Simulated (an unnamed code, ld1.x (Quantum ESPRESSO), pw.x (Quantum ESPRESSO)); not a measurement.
# From atom to crystal: ultrasoft potential for carbon

```json
{"Element": "C", "Generator": "ld1.x (Quantum ESPRESSO) 7.5", "Type": "ultrasoft", "Functional": "PBE", "Relativity": "scalar-relativistic", "Frozen core": "[He]", "Valence charge": "4", "Reference configuration": "2s2 2p0 (charge +2)", "Partial waves": "2s (bound): rcut 0.90, rcutus 1.00 bohr; 2s channel at 2.15 Ry: rcut 0.90, rcutus 1.00 bohr; 2p (bound, empty): rcut 1.35, rcutus 1.90 bohr; 2p channel at -1.75 Ry: rcut 1.35, rcutus 1.90 bohr; 3d channel at 0.15 Ry: rcut 1.60, rcutus 1.90 bohr; 3d channel at 1.05 Ry: rcut 1.60, rcutus 1.90 bohr", "Local potential": "all-electron potential smoothed inside 1.75 bohr (lloc = -1)", "Core correction": "none", "Augmentation charge": "built from norm-conserving waves at rcut, not smoothed further"}
```

Crystal test: bcc C in pw.x 7.5, no spin, 18³ k-points, Fermi–Dirac smearing 0.01 Ry, cutoffs 50/600 Ry. The reference is all-electron LAPW (unnamed code) with the same functional, mesh and smearing; V0 and B0 come from Birch–Murnaghan fits to the pressures at five volumes. Errors are pseudo minus all-electron; Δ is the rms difference of the E(V) curves that follow from these fits, minima aligned, over ±6 % about the mean V0. Mesh and smearing are coarse, so the numbers serve the comparison and aren't converged zero-temperature values; the lattice is a test structure that the element need not adopt.

All-electron: a0 = 2.375 Å (V0 = 6.70 Å³/atom), B0 = 182.8 GPa.

**Question.** How far does the potential miss the all-electron equation of state?

**Answer.** mean pressure error (GPa): -3.26; a0 (Å): 2.361; a0 error (%): -0.56; B0 error (%): +2.7; Δ (meV/atom): 4.5. This is a poor potential for the solid.

| V (Å³/atom) | P all-electron (GPa) | P pseudo (GPa) |
| --- | --- | --- |
| 6.226 | 15.56 | 11.83 |
| 6.390 | 9.46 | 5.99 |
| 6.554 | 4.10 | 0.86 |
| 6.718 | -0.60 | -3.63 |
| 6.882 | -4.71 | -7.55 |

**Question.** At the middle volume, how do free energy and pressure move when the wave cutoff is lowered (ecutrho held at 600 Ry)?

**Answer.**

```csv
cutoff (Ry),shift of F (meV/atom),shift of P (GPa)
22,+283.2,-17.00
30,+70.4,-6.82
40,+5.6,-1.01
```

Input at the middle volume:

```
&control
  calculation='scf', prefix='x', pseudo_dir='./', outdir='./tmp', tstress=.true., disk_io='low'
/
&system
  ibrav=0, nat=1, ntyp=1, ecutwfc=50, ecutrho=600, nbnd=9,
  occupations='smearing', smearing='fd', degauss=0.01
/
&electrons
  conv_thr=1e-09, mixing_beta=0.4, electron_maxstep=70
/
ATOMIC_SPECIES
C 1.0 C.UPF
CELL_PARAMETERS angstrom
  -1.17891406 1.17891406 1.17891406
  1.17891406 -1.17891406 1.17891406
  1.17891406 1.17891406 -1.17891406
ATOMIC_POSITIONS crystal
C 0.0000 0.0000 0.0000
K_POINTS automatic
18 18 18 0 0 0
```

```bash
pw.x < C.scf.in > C.scf.out
```

Lines of the output:

```
Message from routine setup:
     using ibrav=0 with symmetry is DISCOURAGED, use correct ibrav instead
     lattice parameter (alat)  =       3.8587  a.u.
     unit-cell volume          =      44.2286 (a.u.)^3
     number of electrons       =         4.00
     number of Kohn-Sham states=            9
     kinetic-energy cutoff     =      50.0000  Ry
     charge density cutoff     =     600.0000  Ry
     scf convergence threshold =      1.0E-09
     Exchange-correlation= PBE
     number of k points=   195  Fermi-Dirac smearing, width (Ry)=  0.0100
     iteration #  1     ecut=    50.00 Ry     beta= 0.40
     total energy              =     -11.13010360 Ry
     estimated scf accuracy    <       0.10927145 Ry
     iteration #  2     ecut=    50.00 Ry     beta= 0.40
     total energy              =     -11.12441967 Ry
     estimated scf accuracy    <       0.03220534 Ry
     iteration #  3     ecut=    50.00 Ry     beta= 0.40
     total energy              =     -11.12646738 Ry
     estimated scf accuracy    <       0.00011202 Ry
     iteration #  4     ecut=    50.00 Ry     beta= 0.40
     total energy              =     -11.12647295 Ry
     estimated scf accuracy    <       0.00006189 Ry
     iteration #  5     ecut=    50.00 Ry     beta= 0.40
     total energy              =     -11.12647743 Ry
     estimated scf accuracy    <       0.00000006 Ry
     iteration #  6     ecut=    50.00 Ry     beta= 0.40
     total energy              =     -11.12647750 Ry
     estimated scf accuracy    <          1.4E-09 Ry
     iteration #  7     ecut=    50.00 Ry     beta= 0.40
     the Fermi energy is    11.7323 ev
!    total energy              =     -11.12647751 Ry
     estimated scf accuracy    <          5.7E-12 Ry
     smearing contrib. (-TS)   =      -0.00156686 Ry
     The total energy is F=E-TS. E is the sum of the following terms:
     one-electron contribution =       4.86283557 Ry
     hartree contribution      =       0.34359698 Ry
     xc contribution           =      -3.26304944 Ry
     ewald contribution        =     -13.06829376 Ry
     convergence has been achieved in   7 iterations
          total   stress  (Ry/bohr**3)                   (kbar)     P=        8.62
```

The run at the middle volume (195 k-points, 7 iterations) took about 5.8 s on one core of a shared host (Neoverse-V2, 96 threads, 742 GiB, load 66).
